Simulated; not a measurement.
Geometry optimisation: input, command and trajectory.

```yaml
crystal:
  lattice:
    - [4.4100290925, 0.0, 0.0]
    - [-2.2050145463, 3.8191972255, 0.0]
    - [0.0, 0.0, 6.3000420891]
  atoms:
    - { symbol: Sr, position: [0.0, 0.0, 0.0] }
    - { symbol: Sr, position: [0.0, 0.0, 0.5] }
    - { symbol: Si, position: [0.3333333333, 0.6666666667, 0.25] }
    - { symbol: Si, position: [0.6666666667, 0.3333333333, 0.75] }
basis:
  ecutwfc: 420
kpoints:
  mp_grid: { grid: [6, 6, 4] }
hamiltonian:
  xc: pbe
scf:
  occupations: { method: gaussian, width: 0.1 }
  lower_state_search: "off"
output:
  forces: true
  stress: true
  eigenvalues: true
relax:
  adjacent_minimum: "off"
  f_tol: 0.04
  max_steps: 70
  cell: { stress_tol: 0.4 }
```

```bash
dft run input.yaml --threads 1 --pin off --max-ram 2560MiB --backend cpu --events-out ev --progress --plain --runs-dir out
```

Level of theory: DFT PBE, scalar-relativistic, plane waves, PAW.

Of 17 frames 10 are shown, positions in Å and forces in eV/Å; the SCF threshold varies from step to step. Steps run on the plane waves of an earlier cell, with a Pulay correction in the pressure. The basis is chosen afresh for the last frame, the zero of the energies, and at times for earlier ones too; energy and pressure step there, also at an unchanged geometry. Here that happened at step 13 (-30 meV/atom, 0.8 GPa); the frames before carry an error of that size.

```xyz
4
Lattice="4.4100 0.0000 0.0000 -2.2050 3.8192 0.0000 0.0000 0.0000 6.3000" Properties=species:S:1:pos:R:3:forces:R:3 pbc="T T T" step=1 free_energy_over_end_meV_per_atom=476.23 pressure_GPa=9.50
Sr    0.0000    0.0000    0.0000    0.0000    0.0000    0.0000
Sr    0.0000    0.0000    3.1500    0.0000    0.0000    0.0000
Si    0.0000    2.5461    1.5750    0.0000    0.0000    0.0000
Si    2.2050    1.2731    4.7250    0.0000    0.0000    0.0000
4
Lattice="4.6030 0.0000 0.0000 -2.3015 3.9863 0.0000 0.0000 0.0000 6.9282" Properties=species:S:1:pos:R:3:forces:R:3 pbc="T T T" step=3 free_energy_over_end_meV_per_atom=286.14 pressure_GPa=1.76
Sr    0.0000    0.0000    0.0000    0.0000    0.0000    0.0000
Sr    0.0000    0.0000    3.4641    0.0000    0.0000    0.0000
Si    0.0000    2.6575    1.7320    0.0000    0.0000    0.0000
Si    2.3015    1.3288    5.1961    0.0000    0.0000    0.0000
4
Lattice="4.5438 0.0000 0.0000 -2.2719 3.9350 0.0000 0.0000 0.0000 7.5444" Properties=species:S:1:pos:R:3:forces:R:3 pbc="T T T" step=5 free_energy_over_end_meV_per_atom=239.23 pressure_GPa=0.12
Sr    0.0000    0.0000    0.0000    0.0000    0.0000    0.0000
Sr    0.0000    0.0000    3.7722    0.0000    0.0000    0.0000
Si    0.0000    2.6234    1.8861    0.0000    0.0000    0.0000
Si    2.2719    1.3117    5.6583    0.0000    0.0000    0.0000
4
Lattice="4.4668 0.0000 0.0000 -2.2334 3.8684 0.0000 0.0000 0.0000 7.8491" Properties=species:S:1:pos:R:3:forces:R:3 pbc="T T T" step=6 free_energy_over_end_meV_per_atom=203.92 pressure_GPa=-0.05
Sr    0.0000    0.0000    0.0000    0.0000    0.0000    0.0000
Sr    0.0000    0.0000    3.9246    0.0000    0.0000    0.0000
Si    0.0000    2.5789    1.9623    0.0000    0.0000    0.0000
Si    2.2334    1.2895    5.8868    0.0000    0.0000    0.0000
4
Lattice="4.2670 0.0000 0.0000 -2.1335 3.6953 0.0000 0.0000 0.0000 8.4638" Properties=species:S:1:pos:R:3:forces:R:3 pbc="T T T" step=8 free_energy_over_end_meV_per_atom=109.21 pressure_GPa=-0.51
Sr    0.0000    0.0000    0.0000    0.0000    0.0000    0.0000
Sr    0.0000    0.0000    4.2319    0.0000    0.0000    0.0000
Si    0.0000    2.4635    2.1160    0.0000    0.0000    0.0000
Si    2.1335    1.2318    6.3479    0.0000    0.0000    0.0000
4
Lattice="3.9552 0.0000 0.0000 -1.9776 3.4253 0.0000 0.0000 0.0000 9.0777" Properties=species:S:1:pos:R:3:forces:R:3 pbc="T T T" step=10 free_energy_over_end_meV_per_atom=36.59 pressure_GPa=0.26
Sr    0.0000    0.0000    0.0000    0.0000    0.0000    0.0000
Sr    0.0000    0.0000    4.5389    0.0000    0.0000    0.0000
Si    0.0000    2.2835    2.2694    0.0000    0.0000    0.0000
Si    1.9776    1.1418    6.8083    0.0000    0.0000    0.0000
4
Lattice="3.9301 0.0000 0.0000 -1.9650 3.4036 0.0000 0.0000 0.0000 9.1774" Properties=species:S:1:pos:R:3:forces:R:3 pbc="T T T" step=12 free_energy_over_end_meV_per_atom=35.47 pressure_GPa=0.03
Sr    0.0000    0.0000    0.0000    0.0000    0.0000    0.0000
Sr    0.0000    0.0000    4.5887    0.0000    0.0000    0.0000
Si    0.0000    2.2690    2.2943    0.0000    0.0000    0.0000
Si    1.9650    1.1345    6.8830    0.0000    0.0000    0.0000
4
Lattice="3.9301 0.0000 0.0000 -1.9650 3.4036 0.0000 0.0000 0.0000 9.1774" Properties=species:S:1:pos:R:3:forces:R:3 pbc="T T T" step=13 free_energy_over_end_meV_per_atom=5.02 pressure_GPa=0.78
Sr    0.0000    0.0000    0.0000    0.0000    0.0000    0.0000
Sr    0.0000    0.0000    4.5887    0.0000    0.0000    0.0000
Si    0.0000    2.2690    2.2943    0.0000    0.0000    0.0000
Si    1.9650    1.1345    6.8830    0.0000    0.0000    0.0000
4
Lattice="3.9062 0.0000 0.0000 -1.9531 3.3828 0.0000 0.0000 0.0000 9.3664" Properties=species:S:1:pos:R:3:forces:R:3 pbc="T T T" step=15 free_energy_over_end_meV_per_atom=0.16 pressure_GPa=0.16
Sr    0.0000    0.0000    0.0000    0.0000    0.0000    0.0000
Sr    0.0000    0.0000    4.6832    0.0000    0.0000    0.0000
Si    0.0000    2.2552    2.3416    0.0000    0.0000    0.0000
Si    1.9531    1.1276    7.0248    0.0000    0.0000    0.0000
4
Lattice="3.9026 0.0000 0.0000 -1.9513 3.3797 0.0000 0.0000 0.0000 9.4075" Properties=species:S:1:pos:R:3:forces:R:3 pbc="T T T" step=17 free_energy_over_end_meV_per_atom=0.00 pressure_GPa=0.00
Sr    0.0000    0.0000    0.0000    0.0000    0.0000    0.0000
Sr    0.0000    0.0000    4.7038    0.0000    0.0000    0.0000
Si    0.0000    2.2532    2.3519    0.0000    0.0000    0.0000
Si    1.9513    1.1266    7.0557    0.0000    0.0000    0.0000
```

The start puts this composition into another compound's structure type, which needn't suit it. At the end the space group is P6_3/mmc (tolerance 0.05 Å).

The run took 45 s on 1 thread of Arm Neoverse V2, with other jobs on the host, peak memory 0.36 GiB.

The k mesh is coarse.